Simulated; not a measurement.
An input:

```yaml
crystal:
  lattice:
    - [0.0, 2.8360149697, 2.8360149697]
    - [2.8360149697, 0.0, 2.8360149697]
    - [2.8360149697, 2.8360149697, 0.0]
  atoms:
    - { symbol: Ge, position: [0.5, 0.5, 0.5] }
    - { symbol: Ge, position: [0.75, 0.75, 0.75] }
hamiltonian:
  xc: r2scan
  pseudopotentials:
    kind: paw_fr
    paw:
      Ge: "pseudopotentials/Ge.paw"
basis:
  ecutwfc: 500
  fft_grid_basis: typed
kpoints:
  mp_grid: { grid: [7, 7, 7], shift: [0, 0, 0] }
magnetization:
  noncollinear: true
  spin_orbit: true
scf:
  occupations: { method: fermi_dirac, width: 0.05 }
```

and its output:

```
Engine: dft, x86_64-unknown-linux-gnu
Pseudopotentials: kind: paw_fr
Pseudopotential: Ge, paw_fr, valence charge 14, recommended cutoff 500 eV (meta_gga) 
Functional definition: r2SCAN
  parameter k0 = 0.174
  parameter k1 = 0.065
  parameter a1 = 4.9479
  exchange = r2scan_x(k0 = k0, k1 = k1, a1 = a1)
  correlation = r2scan_c
non-collinear run that drives no moment, with spin-orbit: no starting moment large enough to seed its density (crystal.atoms[].spin), no starting occupations that ask for one, no magnetisation constraint and no magnetic field, so the semilocal B_xc is pinned to zero
Crystal: 2 atoms, lattice volume = 45.620 Å³
Basis set: ecut = 500 eV, 1139 PW (Γ), exchange–correlation on 120×120×120 points (64 copies of the dense FFT grid, shifted against one another)
Bands: 36, of which v1, the nominal top of the filled ones, is band 28 counted from 1 (27 counted from 0)
Symmetry: 48 space group operations + 48 with time reversal
Magnetic group: BNS 227.129 (UNI 1631), of the structure as read, at distance tolerance 3.6e-5 Å
k-points: 20 of 343
Projection manifold: j_resolved (fully-relativistic pseudo-atomic orbitals)
Non-local potential: Ge, projectors of the file, l = 0: 2, l = 1: 4, l = 2: 6, l = 3: 2
PAW form: soft (Blöchl's): semilocal exchange-correlation on the pseudo side does not see the compensation charge
PAW frozen core: Ge, regenerated for the run's functional (the file was generated under x = pbe(κ = 0.804, μ = 0.2195149727645171), c = pbe(β = 0.06672455060314922))
PAW one-centre angular grid: Ge, 590 points (default); XC on 269 of its mesh's 2687 points in the sphere
Initial density: superposition of atomic densities (chi_scale 0.1, normalization cell)
Initial wavefunctions: pseudopotential atomic-orbital guess
Functional: x = r2scan, c = r2scan; τ floored in thin density (d = 2e-4 eV/Å³)
iter 1 solved again at ethr=1.68e-3 eV; its pass at ethr=3.10e-3 eV (dr2=4.71e-1 eV) is discarded
SCF iter   1: F=—  HF=-8600.269946 eV  |F-HF|=—  |Δ(HF+E_count)|=         —  Δρ=3.63e-2  dr2=4.76e-1  dr2_τ=1.32e-3  dr2_m=0.00e0 (ungated)  ethr=1.68e-3  |M|=0.00e0 ∫|m|=0.00e0 μB  |m|>n=0.0e0 m-floor=0.0e0 τ_xc=0.0e0  β_m=0.30  ⟨swp⟩=1.1  Hψ=2172  notcnv=0
SCF iter   2: F=—  HF=-8600.290646 eV  |F-HF|=—  |Δ(HF+E_count)|=   2.07e-2  Δρ=2.54e-2  dr2=2.14e-1  dr2_τ=3.43e-4  dr2_m=0.00e0 (ungated)  ethr=1.68e-3  |M|=0.00e0 ∫|m|=0.00e0 μB  |m|>n=0.0e0 m-floor=0.0e0 τ_xc=0.0e0  β_m=0.61  ⟨swp⟩=2.0  Hψ=438  notcnv=0
SCF iter   3: F=—  HF=-8600.332854 eV  |F-HF|=—  |Δ(HF+E_count)|=   4.22e-2  Δρ=2.73e-3  dr2=1.63e-3  dr2_τ=1.07e-5  dr2_m=0.00e0 (ungated)  ethr=7.63e-4  |M|=0.00e0 ∫|m|=0.00e0 μB  |m|>n=0.0e0 m-floor=0.0e0 τ_xc=0.0e0  β_m=0.57  ⟨swp⟩=2.4  Hψ=452  notcnv=0
SCF iter   4: F=—  HF=-8600.332551 eV  |F-HF|=—  |Δ(HF+E_count)|=   3.03e-4  Δρ=5.20e-4  dr2=4.68e-5  dr2_τ=2.96e-7  dr2_m=0.00e0 (ungated)  ethr=5.83e-6  |M|=0.00e0 ∫|m|=0.00e0 μB  |m|>n=0.0e0 m-floor=0.0e0 τ_xc=0.0e0  β_m=0.59  ⟨swp⟩=2.0  Hψ=640  notcnv=0
SCF iter   5: F=—  HF=-8600.332591 eV  |F-HF|=—  |Δ(HF+E_count)|=   4.01e-5  Δρ=1.74e-4  dr2=5.29e-6  dr2_τ=3.17e-8  dr2_m=0.00e0 (ungated)  ethr=1.67e-7  |M|=0.00e0 ∫|m|=0.00e0 μB  |m|>n=0.0e0 m-floor=0.0e0 τ_xc=0.0e0  β_m=0.79  ⟨swp⟩=2.9  Hψ=629  notcnv=0
SCF iter   6: F=-8600.332595 eV  HF=-8600.332595 eV  |F-HF|=1.30e-9  |Δ(HF+E_count)|=   3.73e-6  Δρ=4.63e-6  dr2=1.06e-8  dr2_τ=4.00e-11  dr2_m=0.00e0 (ungated)  ethr=3.57e-10  |M|=0.00e0 ∫|m|=0.00e0 μB  |m|>n=0.0e0 m-floor=0.0e0 τ_xc=0.0e0  ⟨swp⟩=1.1  Hψ=1091  notcnv=0
SCF 1 converged in 6 iterations: F = -8600.332595 eV  dr2 = 1.06e-8
SCF converged after 6 iterations
Magnetization: |M| = 0.0000 μB,  M = (+0.0000, +0.0000, +0.0000) μB
Absolute magnetization: 0.0000 μB (∫|m|)
  site 0: m = (+0.0000, +0.0000, +0.0000) μB, |m| = 0.0000 μB  (R = 1.01 Å)
  site 1: m = (+0.0000, +0.0000, +0.0000) μB, |m| = 0.0000 μB  (R = 1.01 Å)
Free energy (F): -8600.332595 eV
Harris-Foulkes:  -8600.332595 eV  (|F-HF|=1.30e-9)
Internal energy: -8600.332304 eV  (E = F + TS)
E sigma→0 (E₀):  -8600.332450 eV
Entropy (-TS):   -0.000290 eV (-0.145 meV/atom)
Fermi energy:    8.515707 eV
--- Per-component energies (eV) ---
  E_band       = -319.967981
  E_kinetic    = 222.074812
  E_local      = -4955.085835  (includes V_loc(G=0)·N_el)
  E_nonlocal   = 840.429971
  E_hartree    = 2176.328618
  E_xc         = -138.205749
  E_vxc        = -135.808198  (∫ρ·V_xc dr)
  E_paw        = -4063.330237  (= ΣΔE_a)
  E_vpaw       = -651.852885  (= ΣTr[D̂ρ^β])
  E_aug_tail   = 0.000038  (compensation charges beyond the density's cutoff)
  E_vtau       = 7.624046  (kinetic-family band-sum trace: ∫τ·v_τ [+ j·A + Jᵃ·Aᵃ] dr)
  E_ewald      = -2680.402722
  E_core_change = -2.141200  (= ΣΔE_core)
  E_smearing   = -0.000290  (= −TS)
  E_closure    = 0.000000  (closes the sum)
  Σ components = -8600.332595   (vs F -8600.332595, Δ=0.00e0)
```

Cost: the run behind this (2 atoms in its input) needed 10 s of wall time on one thread (processor not recorded). The program was a development build.
